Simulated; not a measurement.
Trial structures of Be3Te4: starts and ends

Computed with an electronic-structure code, DFT PBE, scalar-relativistic, plane waves, PAW. All cells share a 420 eV cutoff and Γ-centred k meshes spaced about 0.3 Å⁻¹ or finer (0.25 for metals, 2π included). No spin polarisation in the final relaxations.

Each guess was relaxed in cell and atoms at zero pressure, within the symmetry of its start. All energies are static (0 K, no zero-point motion). Coordination counts Te atoms around Be (those within 1.25 times the shortest such distance or 1.15 times the sum of covalent radii; a slash parts the counts of unlike sites).

```csv
guess,made from,start group,V start (Å³/atom),end group,V end (Å³/atom),coordination at the end,gap on mesh (eV),E over the lowest end (meV/atom)
1,a cell proposed by chemical analogy,I-42m,21.8,I-42m,24.7,Be 4,0,13
2,a cell proposed by chemical analogy,Pmn2_1,21.8,Pmn2_1,24.4,Be 4,0,17
3,a cell proposed by chemical analogy,P-4m2,22.3,P-4m2,25.2,Be 4,0,0
4,a cell proposed by chemical analogy,P6_3/m,21.8,?,?,?,?,?
5,Al4C3 type,R-3m,18.5,R-3m,23.8,Be 4/6,0,84
6,a cell proposed by chemical analogy,P-43m,21.9,P-43m,24.7,Be 4,0,18
```

Guess 4 as it starts:

```
Be Te
1.0
     9.73000    0.00000    0.00000
    -4.86500    8.42643    0.00000
     0.00000    0.00000    3.72000
Be Te
6 8
Direct
  0.40600 0.17400 0.75000
  0.76800 0.59400 0.75000
  0.82600 0.23200 0.75000
  0.23200 0.40600 0.25000
  0.17400 0.76800 0.25000
  0.59400 0.82600 0.25000
  0.66667 0.33333 0.75000
  0.96900 0.29900 0.25000
  0.70100 0.67000 0.25000
  0.33000 0.03100 0.25000
  0.33333 0.66667 0.25000
  0.29900 0.33000 0.75000
  0.67000 0.96900 0.75000
  0.03100 0.70100 0.75000
```

Q: Predict the end of this guess and its energy over the lowest end.

A: It ends in space group P6_3/m (No. 176), with a = 10.667 Å, c = 3.932 Å, 27.7 Å³/atom and no gap; its coordination is Be 4. It lies 79 meV/atom over the lowest end, above guess 6 and within the noise of guess 5. Counting Te atoms around Be, this end and the lowest (guess 3) both have Be 4.

```
Be Te
1.0
    10.66678    0.00000    0.00000
    -5.33339    9.23771    0.00000
     0.00000    0.00000    3.93181
Be Te
6 8
Direct
  0.40279 0.17912 0.75000
  0.77633 0.59721 0.75000
  0.82088 0.22367 0.75000
  0.22367 0.40279 0.25000
  0.17912 0.77633 0.25000
  0.59721 0.82088 0.25000
  0.66667 0.33333 0.75000
  0.96624 0.31937 0.25000
  0.68063 0.64687 0.25000
  0.35313 0.03376 0.25000
  0.33333 0.66667 0.25000
  0.31937 0.35313 0.75000
  0.64687 0.96624 0.75000
  0.03376 0.68063 0.75000
```

The zero of energy is the elements' standard structures at the same level; no fitted shifts are applied.

Q: Is the lowest end bound against the elements?

A: Yes: its formation energy is −0.16 eV/atom. Whether it is stable depends on the other phases of the system, which aren't compared here.

The k mesh leaves some 4 meV/atom of noise in the energy of each metallic cell. Weakly bound directions are ill-defined at this level, which has no dispersion term (P-4m2, R-3m), and this can change margins and order among such cells. These runs have no spin–orbit coupling, which can matter for Te. The reference form of Te is held partly by dispersion forces, which this level lacks. With atoms moved at random, I-42m came back. The P-4m2 cell has imaginary phonons, to 91i cm⁻¹ on its k mesh, which in a cell without a gap can be an artefact. Without a clear test, and held by symmetry: Pmn2_1, P-43m, P6_3/m and R-3m. A lower structure may well exist outside this small set. Some types were kept out of the candidates beforehand, so the set may lack a known form.

Run times: 12 of the runs behind this (PBE cell relaxation; inputs of 7 to 14 atoms) took 9.7 s to 14 min of wall time each (median 1.8 min), on one thread of AMD EPYC 7R43 (Zen 3). Launch command: `dft run input.yaml --threads 1 --pin off --max-ram 2560MiB --backend cpu --events-out ev --progress --plain --runs-dir out`. The hosts were shared, and the program was a development build.
